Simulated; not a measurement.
# ZrAs (zincblende): from the first guess to the electronic structure, part 2 of 2

Aim: bring ZrAs (zincblende) to zero pressure, then compute its bands, density of states and charges. This structure was made by substitution into a known type, so it needn't be the compound's stable form.

DFT r²SCAN, scalar-relativistic, plane waves, PAW (the target; the first runs use scalar-relativistic PBE). Earlier steps stand in the parts before.

## (9) A single point with the electronic structure

The input, input.yaml:

```yaml
crystal:
  lattice:
    - [0.0, 3.0186837406, 3.0186837406]
    - [3.0186837406, 0.0, 3.0186837406]
    - [3.0186837406, 3.0186837406, 0.0]
  atoms:
    - { symbol: Zr, position: [0.0, 0.0, 0.0] }
    - { symbol: As, position: [0.25, 0.25, 0.25] }
basis:
  ecutwfc: 500
  ecutrho_ratio: 4
kpoints:
  mp_grid: { grid: [10, 10, 10] }
  band_path:
    path:
      - [[0.0, 0.0, 0.0], [-0.5, -0.5, 0.0], [-0.375, -0.375, 0.25]]
      - [[-0.375, 0.0, 0.375], [0.0, 0.0, 0.0], [0.0, 0.0, 0.5], [-0.5, -0.25, 0.25], [-0.5, -0.5, 0.0]]
    npoints: 14
hamiltonian:
  xc: r2scan
scf:
  occupations: { method: gaussian, width: 0.05 }
  n_extra_bands: 11
output:
  forces: true
  stress: true
  eigenvalues: true
  populations: true
  dos: { projected: true, de: 0.02, nscf_kmesh: { grid: [15, 15, 15] } }
  bader: true
  write_density: true
  write_potential: true
  elf: true
  volumetric_format: npy
```

Run with:

```console
dft run input.yaml --threads 2 --pin off --max-ram 2662MiB --backend cpu --events-out ev --progress --plain --runs-dir out
```

The program printed:

```text
Warning: RAYON_NUM_THREADS=2 ignored (pool sized by the plan → 2); use --threads N
scf.n_extra_bands = 11 over 14 filled bands (N_el = 27.0): the run solves 25 bands
Engine: dft, aarch64-unknown-linux-gnu
Pseudopotentials: kind: paw
Pseudopotential: Zr, paw, valence charge 12, recommended cutoff 500 eV (meta_gga), Zr.paw
Pseudopotential: As, paw, valence charge 15, recommended cutoff 500 eV (meta_gga), As.paw
Functional definition: r2SCAN
  parameter k0 = 0.174
  parameter k1 = 0.065
  parameter a1 = 4.9479
  exchange = r2scan_x(k0 = k0, k1 = k1, a1 = a1)
  correlation = r2scan_c
Crystal: 2 atoms, lattice volume = 55.015 Å³
Basis set: ecut = 500 eV, 1411 PW (Γ), exchange–correlation on 128×128×128 points (64 copies of the dense FFT grid, shifted against one another)
Bands: 25, of which v1, the nominal top of the filled ones, is band 14 counted from 1 (13 counted from 0)
Symmetry: 24 space group operations
Space group: F-43m (ITA 216), of the structure as read, at distance tolerance 3.8e-5 Å
k-points: 47 of 1000 (time reversal used)
Non-local potential: Zr, projectors of the file, l = 0: 3, l = 1: 2, l = 2: 2, l = 3: 2
Non-local potential: As, projectors of the file, l = 0: 2, l = 1: 2, l = 2: 3, l = 3: 1
PAW form: soft (Blöchl's): semilocal exchange-correlation on the pseudo side does not see the compensation charge
PAW frozen core: Zr, regenerated for the run's functional (the file was generated under x = pbe(κ = 0.804, μ = 0.2195149727645171), c = pbe(β = 0.06672455060314922))
PAW frozen core: As, regenerated for the run's functional (the file was generated under x = pbe(κ = 0.804, μ = 0.2195149727645171), c = pbe(β = 0.06672455060314922))
PAW one-centre angular grid: Zr, 590 points (default); XC on 160 Gauss nodes
PAW one-centre angular grid: As, 590 points (default); XC on 160 Gauss nodes
Initial density: superposition of atomic densities (neutral atoms: chi_scale 0, normalization atom), corrected by the library's trained network
Initial wavefunctions: pseudopotential atomic-orbital guess
Functional: x = r2scan, c = r2scan; τ floored in thin density (d = 2e-4 eV/Å³)
SCF iter   1: F=—  HF=-9060.885940 eV  |F-HF|=—  |Δ(HF+E_count)|=         —  Δρ=8.81e-3  dr2=8.94e-2  dr2_τ=1.49e-2  ethr=1.77e-3  ⟨swp⟩=5.8  Hψ=5822  notcnv=0  defer=11
preconditioner: auto → Kerker (q_TF=auto, 2.423 Å⁻¹)  [metal: Δε(μ)=0.025 eV  Ē_g=11.845 eV  σ=0.050 eV  W_gap=0.27  n_scr=14 (ndim 8)  ℏωp=15.0 eV  f_vac=0.010  D(μ)=1.04/eV (n_scr^D=8)]
SCF iter   2: F=—  HF=-9060.892998 eV  |F-HF|=—  |Δ(HF+E_count)|=   7.06e-3  Δρ=4.50e-3  dr2=2.02e-2  dr2_τ=9.81e-4  ethr=3.31e-4  ⟨swp⟩=3.0  Hψ=2468  notcnv=0  defer=251
SCF iter   3: F=—  HF=-9060.889947 eV  |F-HF|=—  |Δ(HF+E_count)|=   3.05e-3  Δρ=1.59e-3  dr2=1.65e-3  dr2_τ=1.28e-4  ethr=7.48e-5  ⟨swp⟩=3.0  Hψ=1808  notcnv=0  defer=251
SCF iter   4: F=—  HF=-9060.890153 eV  |F-HF|=—  |Δ(HF+E_count)|=   2.06e-4  Δρ=7.37e-4  dr2=2.13e-4  dr2_τ=1.57e-5  ethr=6.12e-6  ⟨swp⟩=3.0  Hψ=1570  notcnv=0  defer=251
SCF iter   5: F=—  HF=-9060.890321 eV  |F-HF|=—  |Δ(HF+E_count)|=   1.69e-4  Δρ=1.65e-4  dr2=2.88e-5  dr2_τ=6.16e-7  ethr=7.88e-7  ⟨swp⟩=2.5  Hψ=1384  notcnv=0  defer=251
SCF iter   6: F=—  HF=-9060.890335 eV  |F-HF|=—  |Δ(HF+E_count)|=   1.33e-5  Δρ=6.25e-5  dr2=2.97e-6  dr2_τ=1.02e-7  ethr=1.07e-7  ⟨swp⟩=2.4  Hψ=1375  notcnv=0  defer=251
SCF iter   7: F=—  HF=-9060.890336 eV  |F-HF|=—  |Δ(HF+E_count)|=   1.30e-6  Δρ=1.44e-5  dr2=2.36e-7  dr2_τ=3.19e-9  ethr=1.10e-8  ⟨swp⟩=2.6  Hψ=1358  notcnv=0  defer=251
SCF iter   8: F=-9060.890336 eV  HF=-9060.890336 eV  |F-HF|=1.01e-8  |Δ(HF+E_count)|=   1.95e-7  Δρ=4.83e-6  dr2=2.32e-8  dr2_τ=3.37e-10  ethr=3.70e-10  ⟨swp⟩=13.2  Hψ=7832  notcnv=0
SCF 1 converged in 8 iterations: F = -9060.890336 eV  dr2 = 2.32e-8
NSCF: frozen V_eff on 86 k-points
NSCF: frozen V_eff on 120 k-points
SCF converged after 8 iterations
Free energy (F): -9060.890336 eV
Harris-Foulkes:  -9060.890336 eV  (|F-HF|=1.01e-8)
Internal energy: -9060.889165 eV  (E = F + TS)
E sigma→0 (E₀):  -9060.889751 eV
Entropy (-TS):   -0.001171 eV (-0.586 meV/atom)
Fermi energy:    9.530081 eV
--- Per-component energies (eV) ---
  E_band       = -422.183560
  E_kinetic    = 434.649087
  E_local      = -2858.941914  (includes V_loc(G=0)·N_el)
  E_nonlocal   = -590.661581
  E_hartree    = 1365.718554
  E_xc         = -229.670204
  E_vxc        = -294.767402  (∫ρ·V_xc dr)
  E_paw        = -4818.515575  (= ΣΔE_a)
  E_vpaw       = 139.404161  (= ΣTr[D̂ρ^β])
  E_aug_tail   = 0.000003  (compensation charges beyond the density's cutoff)
  E_vtau       = 16.694320  (kinetic-family band-sum trace: ∫τ·v_τ [+ j·A + Jᵃ·Aᵃ] dr)
  E_ewald      = -2361.845385
  E_core_change = -1.622149  (= ΣΔE_core)
  E_smearing   = -0.001171  (= −TS)
  E_closure    = 0.000000  (closes the sum)
  Σ components = -9060.890336   (vs F -9060.890336, Δ=0.00e0)
--- Forces (eV/Å), atoms counted from 1 ---
  atom   1  Zr     0.00000000    -0.00000000    -0.00000000
  atom   2  As    -0.00000000     0.00000000     0.00000000
  max |Σ_I F_I| component: 2.13e-16 eV/Å
--- Stress (GPa, compression-positive) ---
       -0.000849       0.000000      -0.000000
        0.000000      -0.000849       0.000000
       -0.000000       0.000000      -0.000849
  P = ⅓ Tr σ = -0.0008 GPa (-0.008 kbar)
--- Band table (eV; the first three rows and the last of 47) ---
  k-point 0: bands = ["-42.0778", "-26.4307", "-26.4307", "-26.4307", "-26.4092", "-26.4092", "-19.3826", "-19.3826", "-19.3826", "-2.5484", "6.1058", "6.1058", "6.1058", "10.3350", "10.3350", "11.3726", "15.0613", "15.0613", "15.0613", "17.6254", "17.6254", "17.6254", "20.8476", "22.1898", "22.1898"]
  k-point 1: bands = ["-42.0774", "-26.4306", "-26.4306", "-26.4300", "-26.4093", "-26.4093", "-19.3917", "-19.3840", "-19.3840", "-2.4793", "5.9549", "6.1533", "6.1533", "10.2833", "10.2833", "11.7291", "14.6469", "15.0528", "15.0528", "17.0915", "17.6353", "17.6353", "21.0427", "21.9558", "21.9558"]
  k-point 2: bands = ["-42.0765", "-26.4301", "-26.4301", "-26.4280", "-26.4093", "-26.4093", "-19.4157", "-19.3876", "-19.3876", "-2.2956", "5.6510", "6.2720", "6.2720", "10.2142", "10.2142", "12.4100", "13.7972", "14.7789", "14.7789", "16.2842", "17.8611", "17.8611", "21.5244", "21.7482", "21.7482"]
  k-point 46: bands = ["-42.0727", "-26.4277", "-26.4273", "-26.4217", "-26.4097", "-26.4090", "-19.4676", "-19.4281", "-19.4174", "-1.5472", "5.5353", "6.3317", "7.2631", "8.7030", "10.1757", "11.1778", "11.7654", "12.9573", "16.9249", "18.0642", "18.0649", "18.9887", "22.3899", "22.5102", "23.7540"]
--- Löwdin populations: 2 sites ---
  site symbol       q [e]
     0     Zr     11.3371
     1     As     15.5636
  spilling = 0.003675 (of n_electrons = 27.000000)
--- Bader charges: 2 sites ---
  site symbol  charge [e]  shift [e]
     0     Zr      1.6342     0.0007
     1     As     -1.6342     0.0007
  estimated error of the sums over rays = 4.9e-4 e
```

It took 33 s on 2 threads of Arm Neoverse V2, shared host; peak memory 0.51 GiB.

This gives: volume 27.508 Å³/atom, pressure 0.00 GPa, no gap.

Levels next to the Fermi level at the named points, in eV from the Fermi level:

```
point             filled           empty
    Γ  -3.42 -3.42 -3.42  0.81 0.81 1.84
    X  -2.26 -2.26 -0.75  1.39 1.71 1.92
    U  -2.94 -2.48 -0.68  1.02 1.28 2.75
    K  -2.94 -2.48 -0.68  1.02 1.28 2.75
    L  -4.23 -3.01 -3.01  1.14 1.18 1.18
    W  -3.42 -2.27 -0.83  0.61 1.65 2.27
```

Bands that cross the Fermi level on the path (counted from 0), with the number of crossings: 13: 3.

The density of states, summed over windows 1 eV wide (Fermi level at zero):

```
from  to  total  Zr 4d  As 4p  Zr 5s
  -7  -6   0.00   0.00   0.00   0.00
  -6  -5   0.00   0.00   0.00   0.00
  -5  -4   1.38   0.32   0.85   0.16
  -4  -3   2.56   0.86   1.54   0.11
  -3  -2   2.06   0.61   1.40   0.02
  -2  -1   0.00   0.00   0.00   0.00
  -1   0   0.93   0.79   0.05   0.01
   0   1   2.02   1.85   0.08   0.02
   1   2   2.55   2.16   0.17   0.06
   2   3   1.49   0.95   0.23   0.07
   3   4   2.05   1.18   0.55   0.05
   4   5   1.12   0.42   0.30   0.19
   5   6   1.01   0.21   0.22   0.27
```

The projection uses the shells of the potentials' files: it has no valence p orbitals on Zr, so such weight is missing from the shares.

The maps below are laid out on this run's own conventional cell (a, b, c = 6.037, 6.037, 6.037 Å).

Density in a lattice plane of the grid's cell (edges 6.04 and 6.04 Å, at 0.000 of the third edge), which holds Zr.

Ten even steps from '0' (0.02 e/Å³) to '9' (3.90 e/Å³):
```
997310000000000000001379
764100000000000000000146
211000000000000000000011
000000000000000000000000
000000000000000000000000
000000000000000000000000
000000000011211000000000
000000000146764100000000
000000001379997310000000
000000001499699410000000
000000001379997310000000
000000000146764100000000
000000000011211000000000
000000000000000000000000
000000000000000000000000
000000000000000000000000
211000000000000000000011
764100000000000000000146
997310000000000000001379
699410000000000000001499
```
Columns run along the first of these edges and rows up along the second, over one cell in 24 and 20 even steps from the bottom left corner. Atoms in the plane (fractional): Zr at (0.00, 0.00), Zr at (0.50, 0.50).

ELF in the same plane.

Ten even steps from ' ' (0.00) to '@' (0.79):
```
++##@@%%--    ....              ....    --%%@@##
@@@@@@++::..::----::..      ..::----::..::++%%@@
++++--::::==++**++--::..  ..::--++**++==::::--++
    ..::==**####**==::..  ..::==**####**==::..  
    ..==**##%%##**==..      ..==**##%%##**==..  
  ..::==**####**==::..      ..::==**####**==::..
  ..::--++**++==::::--++++++--::::==++**++--::..
    ..::----::..::++@@@@@@@@%%++::..::----::..  
        ....    --%%@@##++##@@%%--    ....      
                --@@@@--  --@@@@--              
        ....    --%%@@##++##@@%%--    ....      
    ..::----::..::++%%@@@@@@@@++::..::----::..  
  ..::--++**++==::::--++++++--::::==++**++--::..
  ..::==**####**==::..      ..::==**####**==::..
    ..==**##%%##**==..      ..==**##%%##**==..  
    ..::==**####**==::..  ..::==**####**==::..  
++++--::::==++**++--::..  ..::--++**++==::::--++
@@@@%%++::..::----::..      ..::----::..::++@@@@
++##@@%%--    ....              ....    --%%@@##
  --@@@@--                              --@@@@--
```
Columns run along the first of these edges and rows up along the second, over one cell in 24 and 20 even steps from the bottom left corner. Atoms in the plane (fractional): Zr at (0.00, 0.00), Zr at (0.50, 0.50).

Both are smooth fields of the valence electrons: close to the nuclei they are not physical.

The highest ELF values outside the cores: 0.73 on the As–Zr line, 1.0 Å from As; 0.73 in the shell around As, 1.0 Å from As; 0.73 beside As, off the lines to its neighbours, 1.2 Å from As.

ELF in the plane through atom 1 (Zr) and two of its nearest As neighbours, 7.2 Å on a side, that atom in the middle and its first bond to the right.

Values, 10 rows by 13 columns:
```
0.26 0.08 0.08 0.57 0.66 0.70 0.68 0.36 0.10 0.09 0.06 0.04 0.10
0.57 0.78 0.25 0.72 0.34 0.28 0.66 0.53 0.07 0.02 0.05 0.10 0.20
0.74 0.81 0.23 0.72 0.45 0.43 0.68 0.50 0.06 0.04 0.10 0.18 0.25
0.10 0.11 0.19 0.61 0.68 0.51 0.25 0.05 0.13 0.58 0.66 0.71 0.61
0.16 0.25 0.28 0.19 0.12 0.78 0.62 0.73 0.32 0.70 0.31 0.44 0.68
0.20 0.27 0.27 0.16 0.12 0.77 0.66 0.77 0.33 0.70 0.31 0.45 0.68
0.65 0.39 0.13 0.10 0.06 0.04 0.15 0.11 0.28 0.67 0.70 0.55 0.24
0.66 0.61 0.10 0.03 0.05 0.09 0.16 0.25 0.27 0.18 0.16 0.78 0.73
0.64 0.61 0.10 0.02 0.05 0.12 0.20 0.28 0.27 0.14 0.22 0.81 0.61
0.44 0.11 0.07 0.43 0.62 0.67 0.59 0.31 0.13 0.10 0.05 0.07 0.23
```
Atoms in the plane (Å from the middle): As (2.6, 0.0), Zr (3.5, -2.5), As (-0.9, 2.5), Zr (0.0, 0.0), Zr (-3.5, 2.5).

## (10) What came out

What follows sums up all 2 parts. Changes of volume or cell count from the first structure of part 1.

```
                     quantity                                                                      value
                  space group                                                            F-43m (No. 216)
            conventional cell  a = 6.037 Å, b = 6.037 Å, c = 6.037 Å, α = 90.00°, β = 90.00°, γ = 90.00°
                       volume                                                             27.508 Å³/atom
                     pressure                                                                   0.00 GPa
                          gap                                                               none (metal)
    states at the Fermi level                                                        1.2 per eV per cell
                Bader charges                                                       Zr +1.63; As -1.63 e
highest ELF outside the cores                                                  0.73, about 1.0 Å from As
```

What this shows: Over the 6 runs shown the cell moved from 26.59 to 27.51 Å³/atom, a change of +3.4 %, where the pressure is zero within 0.01 GPa. r²SCAN puts the volume about 1 % below the PBE estimate, which also had a coarser mesh. Bands cross the Fermi level, so it is a metal at this level; the largest share of the states at the Fermi level is Zr 4d (91 % of the projected weight). Zr gives up the most charge, +1.63 e by Bader's partition.
